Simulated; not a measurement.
All numbers below come from DFT PBE, scalar-relativistic, plane waves, PAW. All cells share a 420 eV cutoff and Γ-centred k meshes spaced at most about 0.3 Å⁻¹ (about 0.25 or finer for metals, 2π included). No spin polarisation.

All energies are static (0 K, no zero-point motion).

Two forms of Hg3BiO3 were relaxed alike.

A.

```
CELL_PARAMETERS angstrom
6.63890 0.00000 0.00000
-3.31945 5.74946 0.00000
0.00000 0.00000 6.23726
ATOMIC_POSITIONS crystal
Hg 0.33333 0.66667 0.50000
Hg 0.66667 0.33333 0.50000
Hg 0.00000 0.00000 0.00000
Bi 0.00000 0.00000 0.50000
O 0.33626 0.00000 0.50000
O 0.00000 0.33626 0.50000
O 0.66374 0.66374 0.50000
```

B.

```
CELL_PARAMETERS angstrom
5.05056 0.00000 0.00000
0.00000 5.05056 0.00000
0.00000 0.00000 5.05056
ATOMIC_POSITIONS crystal
Hg 0.00000 0.50000 0.50000
Hg 0.50000 0.00000 0.50000
Hg 0.50000 0.50000 0.00000
Bi 0.00000 0.00000 0.00000
O 0.50000 0.00000 0.00000
O 0.00000 0.50000 0.00000
O 0.00000 0.00000 0.50000
```

Task: Which is lower in energy, and by how much?

Result: A is lower, by 27 meV/atom. A has space group P-62m (No. 189), 34.0 Å³/atom and no gap on its mesh; B has space group Pm-3m (No. 221), 18.4 Å³/atom and no gap. Counting O atoms around Bi and Hg (those within 1.25 times the shortest such distance or 1.15 times the sum of covalent radii; the shortest distance is added where it is long for a bond; a slash parts the counts of unlike sites), A has Hg 3/6 from 3.8 Å, Bi 3 and B has Hg 4 from 2.5 Å, Bi 6 from 2.5 Å. The lower one is the more open, so pressure narrows the difference. In A, Hg on a site of symmetry -6 has 3 O at 2.20 Å; around Bi lie 3 O at 2.23 Å and 2 Hg at 3.12 Å; around O lie 2 Hg at 2.20 Å, 1 Bi at 2.23 Å, 6 O at 3.82–3.87 Å and 2 Hg at 3.84 Å; 1 more site not described. In B, Hg has 4 O at 2.53 Å; around Bi lie 6 O at 2.53 Å; around O lie 2 Bi at 2.53 Å and 4 Hg at 2.53 Å. Both come from invented guesses. The lowest form computed isn't among them: it has space group P4mm (No. 99), 20.6 Å³/atom and lies 189 meV/atom below the best shown.

For metals, differences of a few meV/atom aren't resolved. These runs have no spin–orbit coupling, which can matter for Bi and Hg. In P-62m, Pm-3m an odd number of electrons in the primitive cell allows no gap without spin; a larger cell or a magnetic state could open one. Cells relaxed within their symmetry can be saddle points. Some structure types and database cells were kept out of the candidates from the start, so a known form may be missing.
